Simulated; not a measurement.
Relaxation: CaGaSnH

input.yaml:

```yaml
crystal:
  lattice:
    - [2.1517303, 3.79995223, -4.90272056]
    - [-2.15362397, 3.76329371, -0.02885924]
    - [2.28374909, 3.80066897, 4.96153511]
  atoms:
    - { symbol: H, position: [0.348829, 0.676281, 0.313871] }
    - { symbol: H, position: [0.853167, 0.675154, 0.817763] }
    - { symbol: Sn, position: [0.447251, 0.32834, 0.896769] }
    - { symbol: Sn, position: [0.948392, 0.336946, 0.393112] }
    - { symbol: Ga, position: [0.025486, 0.659192, 0.639298] }
    - { symbol: Ga, position: [0.53007, 0.662342, 0.153309] }
    - { symbol: Ca, position: [0.001563, 0.996327, 0.000786] }
    - { symbol: Ca, position: [0.502133, 0.999942, 0.510635] }
kpoints:
  mp_grid: { grid: [3, 5, 3], shift: [0.5, 0.5, 0.5] }
magnetization:
  spin_polarized: false
scf:
  occupations: { method: methfessel_paxton, width: 0.27 }
  lower_state_search: "off"
hamiltonian:
  pseudopotentials: { kind: paw }
  xc: r2scan
basis:
  ecutwfc: 500
  fft_grid_basis: typed
relax:
  max_steps: 80
  cell: { p_target: 0.0 }
output:
  forces: true
  stress: true
  eigenvalues: true
  bader: false
  populations: true
  elf: true
  write_potential: true
  volumetric_format: npy
  dos:
    e_range: [-12, 8]
    de: 0.05
    projected: { site_lists: { Ca: [Ca], Ga: [Ga], H: [H], Sn: [Sn] } }
  write_density: true
checkpoint:
  read: saved_state
```

Launch command:

```bash
dft run input.yaml --threads 2 --pin off --max-ram 3584MiB --backend cpu --events-out ev --progress --plain --runs-dir out
```

Origin of the cell: a known structure type with other elements, at an estimated volume, so it need not be a known compound.

The saved state is a converged single point of the same cell.

Steps («new basis» is an SCF on plane waves selected anew at the same cell):

```json
{"step": "1", "ΔF (meV/atom)": "0.0", "max force component (eV/Å)": "0.681", "P (GPa)": "-0.45", "volume (Å³)": "163.03", "SCF iterations": "5", "step was": "accepted"}
{"step": "2", "ΔF (meV/atom)": "5.1", "max force component (eV/Å)": "0.551", "P (GPa)": "0.09", "volume (Å³)": "164.59", "SCF iterations": "8", "step was": "rejected"}
{"step": "3", "ΔF (meV/atom)": "-5.7", "max force component (eV/Å)": "0.112", "P (GPa)": "-0.01", "volume (Å³)": "163.23", "SCF iterations": "11", "step was": "accepted"}
{"step": "4", "ΔF (meV/atom)": "-6.5", "max force component (eV/Å)": "0.139", "P (GPa)": "-0.07", "volume (Å³)": "162.35", "SCF iterations": "7", "step was": "accepted"}
{"step": "5", "ΔF (meV/atom)": "-7.3", "max force component (eV/Å)": "0.061", "P (GPa)": "0.10", "volume (Å³)": "161.97", "SCF iterations": "6", "step was": "accepted"}
{"step": "6", "ΔF (meV/atom)": "-7.3", "max force component (eV/Å)": "0.013", "P (GPa)": "0.01", "volume (Å³)": "162.32", "SCF iterations": "6", "step was": "accepted"}
{"step": "7", "ΔF (meV/atom)": "-7.3", "max force component (eV/Å)": "0.012", "P (GPa)": "0.00", "volume (Å³)": "162.36", "SCF iterations": "7", "step was": "accepted"}
{"step": "8", "ΔF (meV/atom)": "-7.4", "max force component (eV/Å)": "0.003", "P (GPa)": "0.00", "volume (Å³)": "162.37", "SCF iterations": "6", "step was": "accepted"}
{"step": "9", "ΔF (meV/atom)": "-7.3", "max force component (eV/Å)": "0.003", "P (GPa)": "0.00", "volume (Å³)": "162.37", "SCF iterations": "5", "step was": "new basis"}
```

The starting structure.

Space group P1 (No. 1); the run's cell has a = 6.566 Å, b = 4.336 Å, c = 6.654 Å, α = 71.32°, β = 96.53°, γ = 69.85°. Shortest distances: Ga–H 1.69 Å, Ca–H 2.47 Å, Ga–Sn 2.58 Å, Ca–Ga 3.12 Å, Ca–Sn 3.31 Å, H–Sn 3.39 Å.

After:

Space group P1 (No. 1); the run's cell has a = 6.596 Å, b = 4.341 Å, c = 6.600 Å, α = 70.81°, β = 97.30°, γ = 70.64°. Shortest distances: Ga–H 1.70 Å, Ca–H 2.51 Å, Ga–Sn 2.64 Å, Ca–Ga 3.16 Å, Ca–Sn 3.35 Å, H–Sn 3.50 Å.

```yaml
crystal:
  lattice:
    - [2.17923, 3.77366, -4.95213]
    - [-2.16645, 3.76134, -0.00403]
    - [2.19049, 3.77022, 4.95458]
  atoms:
    - { symbol: H, position: [0.35685, 0.66521, 0.31738] }
    - { symbol: H, position: [0.85688, 0.66509, 0.81736] }
    - { symbol: Sn, position: [0.44301, 0.33375, 0.89601] }
    - { symbol: Sn, position: [0.94301, 0.33366, 0.39598] }
    - { symbol: Ga, position: [0.02750, 0.66740, 0.64454] }
    - { symbol: Ga, position: [0.52749, 0.66751, 0.14457] }
    - { symbol: Ca, position: [0.00108, 0.00091, 0.00483] }
    - { symbol: Ca, position: [0.50108, 0.00100, 0.50486] }
```

```
Free energy lowered by  : 7.3 meV/atom
Volume change           : -0.41 %
Final pressure          : 0.00 GPa
Relaxation steps listed : 9
Gap on the mesh         : 1.06 eV
```

Caveats: wide smearing.

Time: 7.2 min on 2 threads of Arm Neoverse N1, with other jobs on the host, peak memory 0.98 GiB, from a saved density.
